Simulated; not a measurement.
The system is CuF2.

```xyz
3
Lattice="2.5939 -1.5901 0.0000 2.5939 1.5901 0.0000 -0.0026 0.0000 3.6580" Properties=species:S:1:pos:R:3 pbc="T T T"
Cu    0.0000    0.0000    0.0000
F     3.5680    0.0000    1.0568
F     1.6173    0.0000    2.6012
```

The cell comes from a database or a generator and needn't be the stable form of this composition.

Base run:

```yaml
Program: an electronic-structure code
Functional: LDA
Potentials_or_basis: built-in PAW
Cutoff: 420 eV
Density_cutoff: 1680 eV
k_mesh: 7 × 7 × 5
Occupations: gaussian, width 0.05 eV
Spin: no spin polarisation
Hubbard_terms: Cu d U = 7 eV
```

Its results: band gap on the k mesh none (metal or under the smearing width); pressure -3.5 GPa; largest force 1.532 eV/Å.

**Question.** The run is repeated on the same cell with these changes: spin from no spin polarisation to collinear spin, ferromagnetic start; hubbard terms from Cu d U = 7 eV to Cu d U = 3 eV. What comes out?

**Answer.** Band gap on the k mesh 0.39 eV, indirect (least direct gap 0.84 eV); pressure -4.6 GPa; net moment 1.00 μB per cell; site moments Cu +0.70; F +0.14 μB; largest force 1.851 eV/Å.

Several settings changed at once, so the effect can't be laid on one alone.

Caveats: the PAW data sets come from PBE, with cores solved anew for the run's functional, which leaves a small shift of forces and pressure; an odd number of electrons without spin polarisation forces a metal (some runs); a magnetic or distorted state may lie lower (some runs); U without spin polarisation on a metal has little footing (some runs); the magnetic or orbital state may not be the lowest (some runs); odd divisions of the mesh miss points on the zone boundary, where band edges often lie, so the gap on the mesh can be too wide (some runs); a cell with one magnetic atom can't hold antiferromagnetic order, which such compounds often take (some runs).

A k mesh can miss the band edges.

Not every run made on this cell is shown here.

Cost: of two timed runs behind this (LDA+U single point; inputs of 3 atoms), the shorter took 2.9 s of wall time and the longer 5 s, on 2 threads of AMD EPYC 7R43 (Zen 3). Launch command: `dft run input.yaml --threads 2 --pin off --max-ram 5632MiB --backend cpu --events-out ev --progress --plain --runs-dir out`. The hosts were shared with other jobs. The program was a development build.
